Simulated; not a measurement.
MgF₂ (fluorite), relaxed with r2SCAN. The symmetry is Fm-3m (No. 225, cubic); a = 4.923 Å in the conventional setting, 9.94 Å³ an atom. Around Mg lie 8 F at 2.13 Å; around F lie 4 Mg at 2.13 Å.

The axes x, y and z are those of this cell:
```xyz
3
Lattice="0.0000 2.4613 2.4613 2.4613 0.0000 2.4613 2.4613 2.4613 0.0000" Properties=species:S:1:pos:R:3 pbc="T T T"
Mg    0.0000    0.0000    0.0000
F     1.2307    1.2307    1.2307
F     3.6920    3.6920    3.6920
```

Unstrained: PBE gives an indirect gap of 6.496 eV, from X to Γ; the least direct gap is 7.168 eV at Γ. With r2SCAN the valence top lies at X and the conduction bottom at Γ, 7.339 eV higher; the smallest vertical gap, at Γ, is 8.028 eV. HSE06 gives an indirect gap of 8.705 eV, from X to Γ; the least direct gap is 9.412 eV at Γ. Meshes: PBE 10×10×10, r2SCAN 10×10×10, HSE06 6×6×6. Strains are changes of length per length, and xy shears are angles. After each strain the atoms were relaxed again with r2SCAN within the symmetry that the strain leaves, so tilts or polar shifts that break it weren't tested; points keep the names that they have in the unstrained zone. All values are calculated for a non-magnetic cell, which may be hypothetical.

Question: Apply epitaxial +2.5 % in the xy plane, free normal strain -0.42 %. How far does the gap move, against the unstrained cell?

Answer: PBE: the gap goes from 6.496 to 6.026 eV (-0.470 eV); the X points, equivalent before, split by 213 meV, and the valence top lies at those like (1/2, 1/2, 0). r2SCAN: the gap goes from 7.339 to 6.865 eV (-0.474 eV); the X points, equivalent before, split by 215 meV, and the valence top lies at those like (1/2, 1/2, 0). HSE06: the gap goes from 8.705 to 8.217 eV (-0.488 eV); the X points, equivalent before, split by 204 meV, and the valence top lies at those like (1/2, 1/2, 0). The r2SCAN energy rises by 11.8 meV an atom.

Question: Apply uniaxial -1.0 % along [111], other directions held. How far does the gap move, against the unstrained cell?

Answer: PBE: the gap goes from 6.496 to 6.566 eV (+0.070 eV). r2SCAN: the gap goes from 7.339 to 7.411 eV (+0.072 eV). HSE06: the gap goes from 8.705 to 8.781 eV (+0.076 eV). The r2SCAN energy rises by 0.4 meV an atom.

Question: Estimate what uniaxial +5.0 % along z, other directions held does to the gap.

Answer: PBE: the gap goes from 6.496 to 5.989 eV (-0.507 eV). r2SCAN: the gap goes from 7.339 to 6.826 eV (-0.513 eV). HSE06: the gap goes from 8.705 to 8.175 eV (-0.530 eV). The r2SCAN energy rises by 21.2 meV an atom.

Question: Estimate what uniaxial +2.0 % along x, other directions held does to the gap.

Answer: PBE: the gap goes from 6.496 to 6.300 eV (-0.196 eV). r2SCAN: the gap goes from 7.339 to 7.142 eV (-0.197 eV). HSE06: the gap goes from 8.705 to 8.501 eV (-0.204 eV). The r2SCAN energy rises by 3.6 meV an atom.

Question: One strain changed the r2SCAN stress by xx +0.16, yy +0.16, zz +0.12, xy -0.48 GPa (compression positive) and the gap by +0.008 eV (PBE), +0.010 eV (r2SCAN), +0.009 eV (HSE06). Which kind of strain was it, and roughly how large?

Answer: Xy shear, engineering strain (angle) +4.0 %. The pattern of the stress gives the kind; the size needs the stiffness, so it is an estimate.

The meshes of the hybrids are coarse, so their gaps aren't converged to the digits shown.

Wall-clock times with 3 atoms in the input: PBE single point (6 runs), 0.58 to 1.5 s each; r2SCAN single point (6 runs), 1.3 to 3.3 s each; HSE06 single point (6 runs), 12 to 16 s each. They ran on 4 threads of Arm Neoverse V1. Launch command: `dft run input.yaml --threads 4 --pin off --max-ram 4608MiB --backend cpu --events-out ev --progress --plain --runs-dir out`. This isn't a like-for-like benchmark. The hosts were shared, and the program was a development build.
